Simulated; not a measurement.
GaN (honeycomb monolayer) at its r2SCAN geometry, run at 3 levels of theory. The calculation is non-magnetic, and the structure need not be a phase that has been made.

The LDA input:
```yaml
crystal:
  lattice:
    - [3.1806353397, 0.0, 0.0]
    - [-1.5903176699, 2.7545110044, 0.0]
    - [0.0, 0.0, 24.6]
  atoms:
    - { symbol: Ga, position: [0.3333333333, 0.6666666667, 0.3333333333] }
    - { symbol: "N", position: [0.6666666667, 0.3333333333, 0.3333333333] }
  periodic: [true, true, false]
kpoints:
  mp_grid: { grid: [12, 12, 1] }
  band_path:
    path: [[0.0, 0.0, 0.0], [0.5, 0.0, 0.0], [0.3333333333, 0.3333333333, 0.0]]
    npoints: 1
hamiltonian:
  xc: lda
scf:
  occupations: { method: fixed }
  n_extra_bands: 4
output:
  forces: true
  stress: true
  eigenvalues: true
  write_density: true
  write_potential: true
  elf: true
  volumetric_format: npy
```

Main results, then, where recorded, the levels near the gap in eV from the Fermi energy (columns number the bands from 0), one row a point of the path (Γ, M, K):
```
Crystal: 2 atoms, lattice volume = 215.523 Å³
Symmetry: 12 space group operations
Space group: P-6m2 (ITA 187)
```
```
Basis set: ecut = 420 eV, 4259 PW (Γ)
k-points: 19 of 144 (time reversal used)
SCF converged after 7 iterations
Free energy (F): -4081.085630 eV
Fermi energy:    -5.639413 eV
--- 2D stress c σ (N/m, compression-positive) ---
       -1.784738       0.000000       0.000000
        0.000000      -1.784738       0.000000
        0.000000       0.000000       0.000000
  P = ½ c Tr σ = -1.7847 N/m
```
```tsv
band_6	band_7	band_8	band_9	band_10	band_11
-2.708	-0.281	-0.281	2.311	5.020	5.498
-6.249	-2.150	-0.359	4.707	5.313	8.323
-5.690	-4.430	0.000	5.024	7.485	8.840
```

With LDA the valence top lies at K and the conduction bottom at Γ, 2.31 eV higher; the smallest vertical gap, at Γ, is 2.59 eV.

Question: In the first input these blocks are replaced (the band path and keys that only write files left aside):
```yaml
hamiltonian:
  xc: pbe
scf:
  occupations: { method: fixed }
  n_extra_bands: 8
magnetization:
  noncollinear: true
  spin_orbit: true
```
What comes out?

Answer:
```
Basis set: ecut = 420 eV, 4259 PW (Γ)
k-points: 19 of 144 (time reversal used)
SCF converged after 8 iterations
Free energy (F): -4167.276442 eV
Fermi energy:    -5.279891 eV
--- 2D stress c σ (N/m, compression-positive) ---
        2.038409       0.000000       0.000000
        0.000000       2.038409       0.000000
        0.000000       0.000000       0.000000
  P = ½ c Tr σ = 2.0384 N/m
```
```tsv
band_12	band_13	band_14	band_15	band_16	band_17	band_18	band_19	band_20	band_21	band_22	band_23
-2.664	-2.664	-0.235	-0.235	-0.224	-0.224	2.322	2.322	4.764	4.764	5.171	5.171
-6.136	-6.136	-2.088	-2.088	-0.355	-0.355	4.830	4.830	5.441	5.441	8.362	8.362
-5.581	-5.576	-4.371	-4.305	-0.008	0.000	5.153	5.154	7.601	7.609	8.937	8.944
```
PBE+SOC gives an indirect gap of 2.32 eV, from K to Γ; the least direct gap is 2.55 eV at Γ. At this geometry PBE+SOC finds +2.04 N/m, compression counted positive: its own equilibrium area is larger.

Question: Another run on the same cell gave
```
Basis set: ecut = 420 eV, 4259 PW (Γ)
k-points: 7 of 36 (time reversal used)
hybrid outer 1: dexx = +9.504e-3 eV, tail = 3.11e-5 eV
hybrid outer 2: dexx = +4.220e-7 eV, tail = 1.91e-8 eV, Δε = 6.09e-3 eV
hybrid SCF converged: 2 outer / 11 inner (+3 warm-up)
Free energy (F): -4167.600802 eV
Fermi energy:    -5.992707 eV
--- 2D stress c σ (N/m, compression-positive) ---
        0.118800       0.000000       0.000000
        0.000000       0.118800       0.000000
        0.000000       0.000000       0.000000
  P = ½ c Tr σ = 0.1188 N/m
```
```tsv
band_6	band_7	band_8	band_9	band_10	band_11
-2.824	-0.191	-0.191	3.566	5.659	6.046
-6.468	-2.159	-0.371	6.087	6.893	9.586
-5.819	-4.570	0.000	6.501	9.272	10.034
```
Which level of theory and mesh gave it?

Answer: It is HSE06, judged by the exchange loop and the size of the gap (a near hybrid could fit too), on 6×6×1; the blocks that differ from the first input, but for the band path:
```yaml
kpoints:
  mp_grid: { grid: [6, 6, 1] }
hamiltonian:
  xc: hse06
```
The HSE06 gap is indirect, 3.57 eV (K to Γ), below the direct gap of 3.76 eV at Γ. The mean stress, +0.1 N/m, is small, and the program warns that its thresholds are loose for a hybrid's stress.

The hybrids run on coarser meshes, which limits their stresses and small splittings of levels.

Totals of different functionals, or with and without spin-orbit coupling, can't be compared.

Only the levels marked +SOC include spin-orbit coupling.

The meshes of the hybrids are coarse, so their gaps aren't converged to the digits shown.

For some runs the program warns that the potential is rough where the density is thin, which bears on empty states near the vacuum.

Run times: 6 timed runs behind this (inputs of 2 atoms) took 3.2 to 12 s of wall time each (median 4.5 s), on 2 threads of AMD EPYC 7R13 (Zen 3), plus one NVIDIA H100 GPU for 4 of the runs. Of these: LDA single point, 3.2 s on 2 threads; PBE band structure, 4.2 s on 2 threads; r2SCAN relaxation, 4.9 s on one NVIDIA H100 GPU, with 2 threads; PBE relaxation, 6.6 s on one NVIDIA H100 GPU, with 2 threads; HSE06 single point, 12 s on one NVIDIA H100 GPU, with 2 threads. This isn't a like-for-like benchmark. The hosts were shared with other jobs. The program was a development build.
